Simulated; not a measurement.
# YbO (zincblende type): how the settings move a single-point run

How sensitive is a single-point run of YbO (zincblende type) to its settings? A reference run comes first, then one run with altered input.

Computed with an electronic-structure code (reference: DFT, PBE, all-electron LAPW, scalar-relativistic, unless a step's input says otherwise).

1 further run of the same task is left out (it didn't finish).

### Step 1. The system as given

Symmetry: F-43m, No. 216, cubic system. The conventional cell has a = 5.230 Å, b = 5.230 Å, c = 5.230 Å, α = 90.00°, β = 90.00°, γ = 90.00°. Yb (site symmetry -43m) has 4 O at 2.26 Å as nearest neighbours. O (site symmetry -43m) has 4 Yb at 2.26 Å as nearest neighbours.

Coordinates:

```xyz
2
Lattice="0.0000 2.6148 2.6148 2.6148 0.0000 2.6148 2.6148 2.6148 0.0000" Properties=species:S:1:pos:R:3 pbc="T T T"
Yb    0.0000    0.0000    0.0000
O     1.3074    1.3074    1.3074
```

### Step 2. Baseline

Input file input.yaml:

```yaml
crystal:
  lattice:
    - [0.0, 2.6147621109, 2.6147621109]
    - [2.6147621109, 0.0, 2.6147621109]
    - [2.6147621109, 2.6147621109, 0.0]
  atoms:
    - { symbol: Yb, position: [0.0, 0.0, 0.0] }
    - { symbol: O, position: [0.25, 0.25, 0.25] }
kpoints:
  mp_grid: { grid: [14, 14, 14] }
  band_path:
    path:
      - [0.0, 0.0, 0.0]
      - [-0.5, -0.5, 0.0]
      - [-0.375, -0.375, 0.25]
      - [-0.375, 0.0, 0.375]
      - [0.0, 0.0, 0.0]
      - [0.0, 0.0, 0.5]
      - [-0.5, -0.25, 0.25]
      - [-0.5, -0.5, 0.0]
    npoints: 14
scf:
  occupations: { method: fermi_dirac, width: 0.1 }
hamiltonian:
  xc: pbe
  pseudopotentials: { kind: all_electron, lapw: { basis_error: 0.001 } }
output:
  forces: true
  stress: true
  eigenvalues: true
  populations: true
  dos: { projected: true, de: 0.2, e_range: [-14, 8] }
```

Command:

```sh
dft run input.yaml --threads 1 --pin off --max-ram 3072MiB --backend cpu --events-out ev --progress --plain --runs-dir out
```

The main lines of its log:

```text
[...]
Basis set: ecut = 373.21913654513264 eV, 561 PW (Γ), exchange–correlation at level 2
[...]
k-points: 104 of 2744 (time reversal used)
[...]
SCF iter   1: F=—  HF=-384600.882280 eV  |F-HF|=—  |Δ(HF+E_count)|=         —  Δρ=1.76e-1  dr2=1.59e1  ethr=3.31e-2  ⟨swp⟩=2.0  Hψ=17679  notcnv=0
preconditioner: auto → LDOS  [metal: Δε(μ)=0.005 eV  Ē_g=12.086 eV  σ=0.100 eV  W_gap=0.01  n_scr=14 (ndim 8)  ℏωp=32.9 eV  f_vac=0.089  D(μ)=14.65/eV (n_scr^D=386)  β→1.0]
SCF iter   2: F=—  HF=-384596.018251 eV  |F-HF|=—  |Δ(HF+E_count)|=    4.86e0  Δρ=5.55e-2  dr2=1.86e0  ethr=3.31e-2  ⟨swp⟩=2.0  Hψ=8216  notcnv=0
[...]
SCF iter  10: F=—  HF=-384594.679065 eV  |F-HF|=—  |Δ(HF+E_count)|=   3.97e-5  Δρ=1.54e-5  dr2=1.42e-7  ethr=1.08e-7  ⟨swp⟩=2.0  Hψ=8689  notcnv=0
SCF iter  11: F=-384594.679067 eV  HF=-384594.679067 eV  |F-HF|=5.82e-11  |Δ(HF+E_count)|=   1.74e-6  Δρ=6.46e-7  dr2=1.99e-10  ethr=2.96e-10  ⟨swp⟩=3.0  Hψ=9269  notcnv=0
[...]
SCF converged after 11 iterations
Free energy (F): -384594.679067 eV
[...]
E sigma→0 (E₀):  -384594.662808 eV
[...]
Fermi energy:    14.384671 eV
[...]
  P = ⅓ Tr σ = 0.0474 GPa (0.474 kbar)
[...]
```

Run time: 43 s. Hardware: 1 thread of AMD EPYC 9R14 (Zen 4), shared host; peak memory 0.55 GiB.

### Step 3. Variant: mp_grid.shift [0.5, 0.5, 0.5]

input.yaml, as its differences from that of step 2:

```diff
@@ -9,3 +9,3 @@
 kpoints:
-  mp_grid: { grid: [14, 14, 14] }
+  mp_grid: { grid: [14, 14, 14], shift: [0.5, 0.5, 0.5] }
   band_path:
@@ -31,2 +31 @@
   populations: true
-  dos: { projected: true, de: 0.2, e_range: [-14, 8] }
```

Command:

```sh
dft run input.yaml --threads 1 --pin off --max-ram 3072MiB --backend cpu --events-out ev --progress --plain --runs-dir out
```

The program printed, cut to the lines that bear on the results:

```text
Warning: crystal.symmetry: narrowed to the stabiliser of the k-point mesh — unitary ops 24 → 6; excluded 18 operations that carry a point of the 14×14×14 mesh (shift [0.5, 0.5, 0.5]) off the mesh (the run samples exactly the mesh kpoints.mp_grid names, as under crystal.symmetry.detect: [...]
Yb: projections on atomic orbitals take those of the free atom 1s2 2s2 2p6 3s2 3p6 3d10 4s2 4p6 4d10 4f14 5s2 5p6 5d0 6s2, of charge +0.00 (hamiltonian.pseudopotentials.projection_atoms)
O: projections on atomic orbitals take those of the free atom 1s2 2s2 2p4, of charge +0.00 (hamiltonian.pseudopotentials.projection_atoms)
LAPW: plane waves up to 9.897 Å⁻¹, error target 1.0e-3 eV per atom; small_component_spin mean_spin; O in spheres of 0.950 Å, 8 of its electrons in bands, Dirac shells []; Yb in spheres of 1.315 Å, 40 of its electrons in bands, Dirac shells []
[...]
Pseudopotentials: kind: all_electron
Pseudopotential: Yb, LAPW, valence charge 40, Koelling and Harmon's equation, gaussian nucleus
Pseudopotential: O, LAPW, valence charge 8, Koelling and Harmon's equation, gaussian nucleus
Functional definition: PBE
[...]
Crystal: 2 atoms, lattice volume = 35.754 Å³
Basis set: ecut = 373.21913654513264 eV, 561 PW (Γ), exchange–correlation at level 2
Bands: 29, of which v1, the nominal top of the filled ones, is band 24 counted from 1 (23 counted from 0)
Symmetry: 6 space group operations
k-points: 280 of 2744 (time reversal used)
[...]
SCF iter   1: F=—  HF=-384600.882277 eV  |F-HF|=—  |Δ(HF+E_count)|=         —  Δρ=1.76e-1  dr2=1.59e1  ethr=3.31e-2  ⟨swp⟩=2.0  Hψ=47604  notcnv=0
[...]
the basis was enlarged: its passes take 944.5 KiB over the memory plan, 1 of 1 planned eigensolver slots
[...]
SCF iter  11: F=-384594.679065 eV  HF=-384594.679065 eV  |F-HF|=4.69e-8  |Δ(HF+E_count)|=   1.74e-6  Δρ=6.62e-6  dr2=2.31e-8  ethr=3.38e-10  ⟨swp⟩=3.0  Hψ=24891  notcnv=0
[...]
NSCF: frozen V_eff on 99 k-points
SCF converged after 11 iterations
Free energy (F): -384594.679065 eV
[...]
E sigma→0 (E₀):  -384594.662789 eV
Entropy (-TS):   -0.032551 eV (-16.276 meV/atom)
Fermi energy:    14.384514 eV
[...]
--- Forces (eV/Å), atoms counted from 1 ---
  atom   1  Yb     0.00000191     0.00000191     0.00000191
  atom   2  O      0.00001451     0.00001451     0.00001451
[...]
--- Stress (GPa, compression-positive) ---
        0.047934      -0.000207      -0.000207
       -0.000207       0.047934      -0.000207
       -0.000207      -0.000207       0.047934
  P = ⅓ Tr σ = 0.0479 GPa (0.479 kbar)
--- Band table (eV; the first three rows and the last of 280) ---
[...]
--- Löwdin populations: 2 sites ---
  site symbol       q [e]
     0     Yb     69.4271
     1      O      8.5329
  spilling = 0.000513 (of n_electrons = 78.000000)
```

Wall time 1.8 min (1 thread of AMD EPYC 9R14 (Zen 4), shared host); peak memory 0.97 GiB.

Changing the k-point mesh hardly moves the energy: 0.0 meV/atom.

### Step 4. Side by side

| run | ending | energy change | pressure (GPa) | gap (eV) | force (eV/Å) | cycles | time |
| --- | --- | --- | --- | --- | --- | --- | --- |
| reference | converged | 0 | 0.0 | 0.22 | 0.00 | 11 | 43 s |
| 1: mp_grid.shift [0.5, 0.5, 0.5] | converged | 0.0 meV/atom | 0.0 | 0.23 | 0.00 | 11 | 1.8 min |

Times don't compare one to one where runs were asked for different outputs or read a saved state (see the inputs); cycles may leave out searches for a lower state.

Residual by cycle in the longest SCF loop of each run; runs are numbered as in the table. The quantity is the density residual dr2, in eV.

| cycle | reference | run 1 |
| --- | --- | --- |
| 1 | 15.9 | 15.9 |
| 2 | 1.86 | 1.86 |
| 3 | 0.527 | 0.527 |
| 4 | 0.159 | 0.159 |
| 5 | 0.0415 | 0.0415 |
| 6 | 0.0182 | 0.0182 |
| 7 | 0.00456 | 0.00457 |
| 8 | 6.3e-4 | 6.3e-4 |
| 9 | 5.2e-5 | 5.2e-5 |
| 10 | 1.4e-7 | 1.6e-7 |
| 11 | 2.0e-10 | 2.3e-8 |

**Reading.** Changing the k-point mesh leaves the energy as it was (0.0 meV/atom). The gap of the reference lacks spin-orbit coupling, though the cell holds Yb.
